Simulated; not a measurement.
# A defect in a wire: Al wire along [100], 7 atoms a period, Ti in place of one Al, part 3 of 5

Aim: how much does this defect scatter, and at which energies?

DFT PBE, plane waves, PAW; relaxation of a wire's period (the session's first sound run).

So far. Step 2 (Relaxation of atoms and period): The cell's length comes to 2.617 Å with spin left out. That is -35 % against the start, more than a small adjustment. 7 contacts a cell pass between under 1.1 and over 1.27 times the sum of covalent radii, so the wire has rearranged from the shape that names it. Step 3 (The wire at its relaxed period): At the computed energy nearest the Fermi level there are 10 channels a spin, and the thermal average gives 7.47 G₀.

**4. Relaxation of the scattering region**

This step: DFT PBE, plane waves, PAW; relaxation of a junction in a wire, ends held.

System of this step: Al wire along [100], 7 atoms a period, Ti in place of one Al. The cell holds 49 atoms: 48 Al and 1 Ti. Cell: a = 10.840 Å, b = 10.840 Å, c = 18.318 Å, α = 90.0°, β = 90.0°, γ = 90.0°. Regions: held atoms, 28 atoms (28 Al); free atoms, 21 atoms (20 Al and 1 Ti). Vacuum lies along a and b. The structure's axis is c.

21 atoms at the defect are free to relax, while 28 stay where the perfect wire has them, so that the ends still repeat as a lead. The cutoff is set under the files' recommended one to save time.

The input, input.yaml:

```yaml
crystal:
  lattice:
    - [10.84, 0.0, 0.0]
    - [0.0, 10.84, 0.0]
    - [0.0, 0.0, 18.3184523186]
  atoms:
    - { symbol: Al, position: [0.287712618, 0.681182165, 0.0] }
    - { symbol: Al, position: [0.5, 0.537283233, 0.0] }
    - { symbol: Al, position: [0.712287382, 0.681182165, 0.0] }
    - { symbol: Al, position: [0.284202599, 0.444367212, 0.071428571] }
    - { symbol: Al, position: [0.5, 0.302694393, 0.071428571] }
    - { symbol: Al, position: [0.5, 0.781617346, 0.071428571] }
    - { symbol: Al, position: [0.715797401, 0.444367212, 0.071428571] }
    - { symbol: Al, position: [0.287712618, 0.681182165, 0.142857143] }
    - { symbol: Al, position: [0.5, 0.537283233, 0.142857143] }
    - { symbol: Al, position: [0.712287382, 0.681182165, 0.142857143] }
    - { symbol: Al, position: [0.284202599, 0.444367212, 0.214285714] }
    - { symbol: Al, position: [0.5, 0.302694393, 0.214285714] }
    - { symbol: Al, position: [0.5, 0.781617346, 0.214285714] }
    - { symbol: Al, position: [0.715797401, 0.444367212, 0.214285714] }
    - { symbol: Al, position: [0.287712618, 0.681182165, 0.285714286] }
    - { symbol: Al, position: [0.5, 0.537283233, 0.285714286] }
    - { symbol: Al, position: [0.712287382, 0.681182165, 0.285714286] }
    - { symbol: Al, position: [0.284202599, 0.444367212, 0.357142857] }
    - { symbol: Al, position: [0.5, 0.302694393, 0.357142857] }
    - { symbol: Al, position: [0.5, 0.781617346, 0.357142857] }
    - { symbol: Al, position: [0.715797401, 0.444367212, 0.357142857] }
    - { symbol: Al, position: [0.287712618, 0.681182165, 0.428571429] }
    - { symbol: Al, position: [0.5, 0.537283233, 0.428571429] }
    - { symbol: Al, position: [0.712287382, 0.681182165, 0.428571429] }
    - { symbol: Ti, position: [0.284202599, 0.444367212, 0.5], spin: 2.0 }
    - { symbol: Al, position: [0.5, 0.302694393, 0.5] }
    - { symbol: Al, position: [0.5, 0.781617346, 0.5] }
    - { symbol: Al, position: [0.715797401, 0.444367212, 0.5] }
    - { symbol: Al, position: [0.287712618, 0.681182165, 0.571428571] }
    - { symbol: Al, position: [0.5, 0.537283233, 0.571428571] }
    - { symbol: Al, position: [0.712287382, 0.681182165, 0.571428571] }
    - { symbol: Al, position: [0.284202599, 0.444367212, 0.642857143] }
    - { symbol: Al, position: [0.5, 0.302694393, 0.642857143] }
    - { symbol: Al, position: [0.5, 0.781617346, 0.642857143] }
    - { symbol: Al, position: [0.715797401, 0.444367212, 0.642857143] }
    - { symbol: Al, position: [0.287712618, 0.681182165, 0.714285714] }
    - { symbol: Al, position: [0.5, 0.537283233, 0.714285714] }
    - { symbol: Al, position: [0.712287382, 0.681182165, 0.714285714] }
    - { symbol: Al, position: [0.284202599, 0.444367212, 0.785714286] }
    - { symbol: Al, position: [0.5, 0.302694393, 0.785714286] }
    - { symbol: Al, position: [0.5, 0.781617346, 0.785714286] }
    - { symbol: Al, position: [0.715797401, 0.444367212, 0.785714286] }
    - { symbol: Al, position: [0.287712618, 0.681182165, 0.857142857] }
    - { symbol: Al, position: [0.5, 0.537283233, 0.857142857] }
    - { symbol: Al, position: [0.712287382, 0.681182165, 0.857142857] }
    - { symbol: Al, position: [0.284202599, 0.444367212, 0.928571429] }
    - { symbol: Al, position: [0.5, 0.302694393, 0.928571429] }
    - { symbol: Al, position: [0.5, 0.781617346, 0.928571429] }
    - { symbol: Al, position: [0.715797401, 0.444367212, 0.928571429] }
magnetization:
  spin_polarized: true
kpoints:
  mp_grid: { grid: [1, 1, 2] }
scf:
  occupations: { method: fermi_dirac, width: 0.1 }
hamiltonian:
  xc: pbe
relax:
  constraints:
    - { sites: [0, 1, 2, 3, 4, 5, 6, 7, 8, 9, 10, 11, 12, 13, 35, 36, 37, 38, 39, 40, 41, 42, 43, 44, 45, 46, 47, 48] }
  f_tol: 0.06
  max_steps: 35
basis:
  ecutwfc: "350 eV"
```

On the command line:

```bash
dft run input.yaml --threads 4 --pin off --max-ram 16384MiB --backend cpu --events-out ev --progress --plain --runs-dir out
```

Numbers of over 12 decimals in the logs are rounded to 6 here.

Log:

```text
[...]
Warning: crystal.symmetry: narrowed to the stabiliser of the relax constraints — unitary ops 2 → 1; lowered at sites 14, 15, 16, 35, 36, 37 (the operations that carried what is held of a site onto what its image site leaves free; the constrained walk keeps no symmetry that its constraints do not admit)
[...]
Crystal: 49 atoms, lattice volume = 2152.521 Å³
Basis set: ecut = 350 eV, 32027 PW (Γ), exchange–correlation on 144×144×240 points (8 copies of the dense FFT grid, shifted against one another)
Bands: 128, of which v1, the nominal top of the filled ones, is band 78 counted from 1 (77 counted from 0)
Symmetry: 1 space group operations
k-points: 2
[...]
Starting moments: Σ|m| = 2 μB on 1 of 49 sites
[...]
SCF iter   1: F=—  HF=-28285.321322 eV  |F-HF|=—  |Δ(HF+E_count)|=         —  Δρ=1.16e-2 (↑1.15e-2 ↓1.16e-2)  dr2=7.39e1  dr2_m=2.07e-1  M=1.419 μB ∫|m|=2.166 μB  β_m=0.30  ethr=3.10e-3  ⟨swp⟩=9.2  Hψ=3171  notcnv=0
[...]
spin=Collinear: LDOS preconditioning applied to the charge; magnetization (m = ρ↑ − ρ↓) channel mixes plain (no charge-response kernel on spin).
SCF iter   2: F=—  HF=-28276.974121 eV  |F-HF|=—  |Δ(HF+E_count)|=    8.35e0  Δρ=7.67e-3 (↑7.67e-3 ↓7.66e-3)  dr2=2.74e1  dr2_m=1.37e-1  M=1.314 μB ∫|m|=2.139 μB  β_m=0.53  ethr=3.10e-3  ⟨swp⟩=3.0  Hψ=1029  notcnv=0  defer=19
[...]
SCF iter  14: F=-28272.379211 eV  HF=-28272.379217 eV  |F-HF|=5.81e-6  |Δ(HF+E_count)|=   1.20e-6  Δρ=7.08e-6 (↑3.90e-6 ↓7.08e-6)  dr2=6.27e-6  dr2_m=7.28e-8  M=0.007 μB ∫|m|=0.010 μB  ethr=2.71e-10  ⟨swp⟩=1.0  Hψ=1672  notcnv=0
WARN: the starting moments were not kept: the SCF closed with an absolute magnetisation of 1.0e-2 μB, where they sum to 2 μB in size (1 site). That is at most 0.1 of that sum. Measured as dr2_m measures the in/out step, that magnetisation stands 1.3e-5 eV from none, at or under the dr2_threshold of 9.0e-5 eV: it is no larger than a step whose dr2_m would equal this threshold. The system may hold no moment; this SCF s [...]
SCF 1 converged in 14 iterations: F = -28272.379211 eV  dr2 = 6.27e-6
[...]
relax step   1: F+E_penalty+E_count = -28272.37921134 eV  Δ(F+E_penalty+E_count) = +0.000e0 eV  max|allowed force component| = 6.195e-1 eV/Å  Δτ_max = 0.0000 Å  (14 SCF iters, dr2 threshold 9.00e-5 eV, accepted)
[...]
Starting moments: Σ|m| = 2 μB on 1 of 49 sites; this step starts from the density that it was given
[...]
SCF iter   1: F=—  HF=-28272.345706 eV  |F-HF|=—  |Δ(HF+E_count)|=         —  Δρ=4.58e-3 (↑4.16e-3 ↓4.58e-3)  dr2=4.80e-1  dr2_m=3.39e-1  M=-0.152 μB ∫|m|=0.209 μB  β_m=0.30  ethr=2.59e-4  ⟨swp⟩=1.0  Hψ=2000  notcnv=0  defer=4
eigensolver tolerance schedule calibrated: the retry pair's looser diagonalisation under-reported the residual by θ = 0.16 (0.15/decade); ethr = c·dr2/N_el runs at the constant in force after the calibration composes with the one it found (an armed cap, an earlier calibration), c = 4.7e-2
[...]
SCF iter   2: F=—  HF=-28272.418855 eV  |F-HF|=—  |Δ(HF+E_count)|=   7.31e-2  Δρ=3.16e-3 (↑3.11e-3 ↓3.16e-3)  dr2=1.79e-1  dr2_m=1.78e-1  M=-0.146 μB ∫|m|=0.200 μB  β_m=0.60  ethr=1.44e-4  ⟨swp⟩=2.0  Hψ=773  notcnv=0  defer=4
[...]
SCF iter  10: F=-28272.540836 eV  HF=-28272.540836 eV  |F-HF|=1.85e-8  |Δ(HF+E_count)|=   3.86e-7  Δρ=9.37e-7 (↑8.50e-7 ↓9.37e-7)  dr2=6.64e-8  dr2_m=1.01e-8  M=-0.000 μB ∫|m|=0.001 μB  ethr=7.74e-11  ⟨swp⟩=1.0  Hψ=1584  notcnv=0
the starting moments were not kept: the SCF closed with an absolute magnetisation of 1.3e-3 μB, where they sum to 2 μB in size (1 site). That is at most 0.1 of that sum. Measured as dr2_m measures the in/out step, that magnetisation stands 6.4e-8 eV from none, at or under the dr2_threshold of 2.4e-5 eV: it is no larger than a step whose dr2_m would equal this threshold.
SCF 2 converged in 10 iterations: F = -28272.540836 eV  dr2 = 6.64e-8
relax step   2: F+E_penalty+E_count = -28272.54083566 eV  Δ(F+E_penalty+E_count) = -1.616e-1 eV  max|allowed force component| = 3.143e-1 eV/Å  Δτ_max = 0.1978 Å  (10 SCF iters, dr2 threshold 2.40e-5 eV, accepted)
[...]
SCF iter   9: F=-28272.642179 eV  HF=-28272.642179 eV  |F-HF|=1.17e-7  |Δ(HF+E_count)|=   1.03e-7  Δρ=1.22e-6 (↑1.22e-6 ↓6.89e-7)  dr2=1.44e-7  dr2_m=4.04e-9  M=-0.001 μB ∫|m|=0.001 μB  ethr=5.37e-11  ⟨swp⟩=1.0  Hψ=1678  notcnv=0
[...]
SCF 3 converged in 9 iterations: F = -28272.642179 eV  dr2 = 1.44e-7
relax step   3: F+E_penalty+E_count = -28272.64217886 eV  Δ(F+E_penalty+E_count) = -1.013e-1 eV  max|allowed force component| = 1.947e-1 eV/Å  Δτ_max = 0.1909 Å  (9 SCF iters, dr2 threshold 6.17e-6 eV, accepted)
[...]
relax step   4: F+E_penalty+E_count = -28272.74323797 eV  Δ(F+E_penalty+E_count) = -1.011e-1 eV  max|allowed force component| = 1.618e-1 eV/Å  Δτ_max = 0.1951 Å  (9 SCF iters, dr2 threshold 9.76e-6 eV, accepted)
[...]
relax step   5: F+E_penalty+E_count = -28272.84395283 eV  Δ(F+E_penalty+E_count) = -1.007e-1 eV  max|allowed force component| = 1.648e-1 eV/Å  Δτ_max = 0.1951 Å  (10 SCF iters, dr2 threshold 1.00e-5 eV, accepted)
[...]
relax step   6: F+E_penalty+E_count = -28272.92299712 eV  Δ(F+E_penalty+E_count) = -7.904e-2 eV  max|allowed force component| = 1.344e-1 eV/Å  Δτ_max = 0.1951 Å  (9 SCF iters, dr2 threshold 1.88e-5 eV, accepted)
[...]
relax step   7: F+E_penalty+E_count = -28272.97407847 eV  Δ(F+E_penalty+E_count) = -5.108e-2 eV  max|allowed force component| = 1.083e-1 eV/Å  Δτ_max = 0.1950 Å  (9 SCF iters, dr2 threshold 1.20e-5 eV, accepted)
[...]
relax step   8: F+E_penalty+E_count = -28273.00558195 eV  Δ(F+E_penalty+E_count) = -3.150e-2 eV  max|allowed force component| = 1.156e-1 eV/Å  Δτ_max = 0.1973 Å  (9 SCF iters, dr2 threshold 7.62e-6 eV, accepted)
[...]
relax step   9: F+E_penalty+E_count = -28273.01790686 eV  Δ(F+E_penalty+E_count) = -1.232e-2 eV  max|allowed force component| = 5.547e-2 eV/Å  Δτ_max = 0.1629 Å  (9 SCF iters, dr2 threshold 8.68e-6 eV, accepted)
[...]
SCF iter   4: F=-28273.017907 eV  HF=-28273.017907 eV  |F-HF|=1.75e-10  |Δ(HF+E_count)|=   7.34e-9  Δρ=1.06e-7 (↑1.06e-7 ↓9.08e-8)  dr2=5.99e-10  dr2_m=1.47e-10  M=-0.000 μB ∫|m|=0.000 μB  ethr=1.96e-12  ⟨swp⟩=1.0  Hψ=1828  notcnv=0
[...]
SCF 10 converged in 4 iterations: F = -28273.017907 eV  dr2 = 5.99e-10
relax step  10: F+E_penalty+E_count = -28273.01790693 eV  Δ(F+E_penalty+E_count) = -6.675e-8 eV  max|allowed force component| = 5.535e-2 eV/Å  Δτ_max = 0.0000 Å  (4 SCF iters, accepted)
SCF converged after 4 iterations
Magnetization: -0.0001 μB (77.9999 up, 78.0001 down)
Absolute magnetization: 0.0003 μB (∫|ρ↑−ρ↓|, with the PAW one-centre terms)
[...]
Per-site moments (μB) at R_I (Å): [(-3.0766852795949696e-7, 1.079480), (-6.282570989303218e-8, 1.079480), (-8.945688883042687e-7, 1.079480), (-1.8639597960343564e-7, 1.079480), (-3.327311371929237e-7, 1.079480), (-5.937056216067277e-7, 1.079480), (-2.8569193421309966e-7, 1.079480), (6.930992793313754e-8, 1.079480), (-2.5272288064613274e-7, 1.077376), (6.297655069552617e-7, 1.078868), (1.588845540917189e-7, 1.079480), [...]
Free energy (F): -28273.017907 eV
[...]
Internal energy: -28272.190856 eV  (E = F + TS)
E sigma→0 (E₀):  -28272.604381 eV
Entropy (-TS):   -0.827051 eV (-16.879 meV/atom)
Fermi energy:    0.596831 eV
[...]
--- Forces (eV/Å), atoms counted from 1 ---
  atom   1  Al    -0.03781284    -0.03447516    -0.00000619
  atom   2  Al     0.06931737     0.02667201     0.00194827
  atom   3  Al    -0.10255878    -0.04440755     0.00034814
  atom   4  Al     0.04524092    -0.01737764     0.02621315
  atom   5  Al    -0.05305204     0.05570948    -0.03687852
  atom   6  Al    -0.01947374    -0.04522663    -0.10442130
  atom   7  Al    -0.04701086     0.03964568    -0.04843528
  atom   8  Al    -0.01440603    -0.03700949     0.09943307
  atom   9  Al     0.02575786    -0.02610410     0.07086431
  atom  10  Al     0.00559170     0.00686561     0.03329532
  atom  11  Al     0.07199686     0.06573019     0.11551758
  atom  12  Al     0.03976982     0.10361770     0.48429369
  atom  13  Al     0.01908181    -0.14334247    -0.03852865
  atom  14  Al    -0.05623605     0.01604925     0.42784527
  atom  15  Al    -0.01444644     0.00192590     0.01435838
  atom  16  Al     0.02204319     0.01299819    -0.00768331
  atom  17  Al    -0.00772123    -0.00389140     0.00046269
  atom  18  Al     0.00251051    -0.02118844    -0.00700795
  atom  19  Al     0.00392403    -0.01022380     0.01111852
  atom  20  Al    -0.00099147     0.00543865     0.00520672
  atom  21  Al     0.00791159    -0.02175913    -0.00901000
  atom  22  Al     0.01245642     0.00661169     0.00169637
  atom  23  Al    -0.00348250     0.01342287     0.02170919
  atom  24  Al    -0.01077569     0.00964600    -0.00451774
  atom  25  Ti     0.05534545     0.04795615     0.00626542
  atom  26  Al    -0.01996086    -0.01374979    -0.00359968
  atom  27  Al    -0.00649505     0.00845731    -0.00057183
  atom  28  Al    -0.02927421    -0.01038085     0.00137261
  atom  29  Al     0.01016565     0.00132419    -0.00128742
  atom  30  Al    -0.01444836     0.01572233    -0.01916489
  atom  31  Al    -0.00477112     0.00875034     0.01046344
  atom  32  Al     0.00379166    -0.01495477     0.00247733
  atom  33  Al     0.00517058    -0.01449952    -0.00995537
  atom  34  Al    -0.00779550     0.00719508    -0.00208123
  atom  35  Al     0.02396257    -0.02032570     0.01213264
  atom  36  Al    -0.00340154     0.06920369    -0.04858283
  atom  37  Al     0.14849027    -0.01167664     0.04192559
  atom  38  Al    -0.01636912    -0.01567509     0.00198844
  atom  39  Al     0.03711538     0.02351627    -0.11060888
  atom  40  Al     0.04068668     0.10575863    -0.48996694
  atom  41  Al    -0.03402986    -0.14971318     0.03540867
  atom  42  Al    -0.10642010     0.03032707    -0.43428395
  atom  43  Al    -0.01805466    -0.03624570    -0.08427344
  atom  44  Al     0.04161981    -0.02943626    -0.09233227
  atom  45  Al     0.00342190     0.00734995    -0.03465147
  atom  46  Al     0.05054428    -0.01827301    -0.02555611
  atom  47  Al    -0.05271471     0.05805255     0.03827771
  atom  48  Al    -0.02002617    -0.04164932     0.10368476
  atom  49  Al    -0.04416188     0.03361967     0.04509681
  max |Σ_I F_I| component: 2.55e-5 eV/Å
--- Relaxed structure (10 steps of the walk, 10 accepted, 0 SCFs on fresh bases) ---
  F+E_penalty+E_count = -28273.01790693 eV   max|allowed force component| = 5.535e-2 eV/Å
  atoms:
    - { symbol: Al, position: [0.287712618, 0.681182165, 0.0] }
    - { symbol: Al, position: [0.5, 0.537283233, 0.0] }
    - { symbol: Al, position: [0.712287382, 0.681182165, 0.0] }
    - { symbol: Al, position: [0.284202599, 0.444367, 0.071428571] }
    - { symbol: Al, position: [0.5, 0.302694393, 0.071428571] }
    - { symbol: Al, position: [0.5, 0.781617346, 0.071428571] }
    - { symbol: Al, position: [0.715797401, 0.444367, 0.071428571] }
    - { symbol: Al, position: [0.287712618, 0.681182165, 0.142857] }
    - { symbol: Al, position: [0.5, 0.537283233, 0.142857] }
    - { symbol: Al, position: [0.712287382, 0.681182165, 0.142857] }
    - { symbol: Al, position: [0.284202599, 0.444367, 0.214285714] }
    - { symbol: Al, position: [0.5, 0.302694393, 0.214285714] }
    - { symbol: Al, position: [0.5, 0.781617346, 0.214285714] }
    - { symbol: Al, position: [0.715797401, 0.444367, 0.214285714] }
    - { symbol: Al, position: [0.291102, 0.683860, 0.286182] }
    - { symbol: Al, position: [0.504181, 0.537117, 0.285414] }
    - { symbol: Al, position: [0.714491, 0.681568, 0.285627] }
    - { symbol: Al, position: [0.286111, 0.453079, 0.358529] }
    - { symbol: Al, position: [0.496955, 0.321417, 0.368252] }
    - { symbol: Al, position: [0.506069, 0.780763, 0.357716] }
    - { symbol: Al, position: [0.726372, 0.447081, 0.368233] }
    - { symbol: Al, position: [0.288714, 0.669170, 0.430805] }
    - { symbol: Al, position: [0.515125, 0.557313, 0.428035] }
    - { symbol: Al, position: [0.731135, 0.685928, 0.429229] }
    - { symbol: Ti, position: [0.353325, 0.417591, 0.499898] }
    - { symbol: Al, position: [0.608386, 0.355419, 0.500108] }
    - { symbol: Al, position: [0.524060, 0.790557, 0.500061] }
    - { symbol: Al, position: [0.836369, 0.477924, 0.500481] }
    - { symbol: Al, position: [0.287247, 0.667247, 0.569668] }
    - { symbol: Al, position: [0.514724, 0.557207, 0.571820] }
    - { symbol: Al, position: [0.730391, 0.685965, 0.570811] }
    - { symbol: Al, position: [0.283355, 0.450531, 0.641283] }
    - { symbol: Al, position: [0.495776, 0.321316, 0.631595] }
    - { symbol: Al, position: [0.502876, 0.780043, 0.642388] }
    - { symbol: Al, position: [0.724574, 0.447087, 0.632153] }
    - { symbol: Al, position: [0.287712618, 0.681182165, 0.714286] }
    - { symbol: Al, position: [0.5, 0.537283233, 0.714286] }
    - { symbol: Al, position: [0.712287382, 0.681182165, 0.714286] }
    - { symbol: Al, position: [0.284202599, 0.444367, 0.785714286] }
    - { symbol: Al, position: [0.5, 0.302694393, 0.785714286] }
    - { symbol: Al, position: [0.5, 0.781617346, 0.785714286] }
    - { symbol: Al, position: [0.715797401, 0.444367, 0.785714286] }
    - { symbol: Al, position: [0.287712618, 0.681182165, 0.857142857] }
    - { symbol: Al, position: [0.5, 0.537283233, 0.857142857] }
    - { symbol: Al, position: [0.712287382, 0.681182165, 0.857142857] }
    - { symbol: Al, position: [0.284202599, 0.444367, 0.928571] }
    - { symbol: Al, position: [0.5, 0.302694393, 0.928571] }
    - { symbol: Al, position: [0.5, 0.781617346, 0.928571] }
    - { symbol: Al, position: [0.715797401, 0.444367, 0.928571] }
```

Run time: 5.2 min. Hardware: 4 threads of Arm Neoverse V1, shared host; peak memory 4.1 GiB.

Relaxation path:

```
step  energy less that of the first step (eV)  largest force component (eV/Å)
   1                                   0.0000                          0.6195
   2                                  -0.1616                          0.3143
   3                                  -0.2630                          0.1947
   4                                  -0.3640                          0.1618
   5                                  -0.4647                          0.1648
   6                                  -0.5438                          0.1344
   7                                  -0.5949                          0.1083
   8                                  -0.6264                          0.1156
   9                                  -0.6387                          0.0555
  10                                  -0.6387                          0.0553
```

The atoms that moved most (Å):

```
atom      dx      dy      dz  length
Al28   1.307   0.364   0.009   1.357
Al26   1.175   0.572   0.002   1.307
Ti25   0.749  -0.290  -0.002   0.804
Al33  -0.046   0.202  -0.206   0.292
Al19  -0.033   0.203   0.203   0.289
Al27   0.261   0.097   0.001   0.278
Al23   0.164   0.217  -0.010   0.272
Al30   0.160   0.216   0.007   0.269
```

Numbers from this step:

* energy at zero smearing: -28272.6044 eV

The largest force component on a free atom ends at 0.055 eV/Å, under the limit of 0.06. Ti ends nearest to Al at 2.66 Å, Al at 2.67 Å, Al at 2.72 Å, Al at 2.72 Å, Al at 2.85 Å, Al at 3.05 Å and Al at 3.05 Å. 2 atoms of the wire itself, hydrogen apart, moved by over 0.45 Å, up to 1.36 Å.

(Continued in part 4 of 5.)

[Logs are printed without paths, hosts, clocks, repeated set-up lines and the standing remarks that a program may print on its own settings, such as how far it seeks lower states.]

[Hosts, paths, dates, database ids (printed as entryN), source tags and the programs' standing remarks are cut or masked in the printed files.]
